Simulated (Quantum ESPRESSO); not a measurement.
A run of Quantum ESPRESSO 7.5 is set up as follows.

File pw.in:

```
&CONTROL
  calculation = 'scf'
  prefix = 'pwscf'
  outdir = './tmp'
  pseudo_dir = './pseudo'
  tprnfor = .true.
  tstress = .true.
  disk_io = 'nowf'
/
&SYSTEM
  ibrav = 0
  nat = 4
  ntyp = 2
  ecutwfc = 55
  ecutrho = 440
  nbnd = 36
  occupations = 'smearing'
  smearing = 'fd'
  degauss = 0.00367493
/
&ELECTRONS
  conv_thr = 8d-10
  electron_maxstep = 120
  mixing_beta = 0.5
/
ATOMIC_SPECIES
Y     88.9058 Y_pbe_v1.uspp.F.UPF
Pb   207.2000 Pb.pbe-dn-kjpaw_psl.0.2.2.UPF
CELL_PARAMETERS angstrom
   2.7790747300   -1.9453223100    0.0000000000
   2.7790747300    1.9453223100    0.0000000000
  -2.7764338300    0.0000000000   11.2703509100
ATOMIC_POSITIONS crystal
Y      0.0000000000    0.0000000000    0.0000000000
Pb     0.4983600100    0.4983600100    0.7482789800
Pb     0.0000000000    0.0000000000    0.5000000000
Pb     0.5016399900    0.5016399900    0.2517210200
K_POINTS automatic
8 8 3 0 0 0
```

Potentials or basis: SSSP 1.3 efficiency PBE.

The run is started by

```bash
$ OMP_NUM_THREADS=1 pw.x -in pw.in > pw.out
```

Q: What does it give for the pressure?

A: 1.0 GPa.

Q: What does it give for the largest force?

A: 0.446 eV/Å.

Stress tensor (GPa, compression positive):
```
 3.37  0.00  0.86
 0.00  0.30  0.00
 0.86  0.00 -0.59
```

The run has no spin-orbit coupling, so splittings on Pb are missing.

The PBE single point behind this (4 atoms in its input) needed 4.4 min of wall time on one thread of Intel Xeon Platinum 8488C (Sapphire Rapids). The host was shared with other jobs.
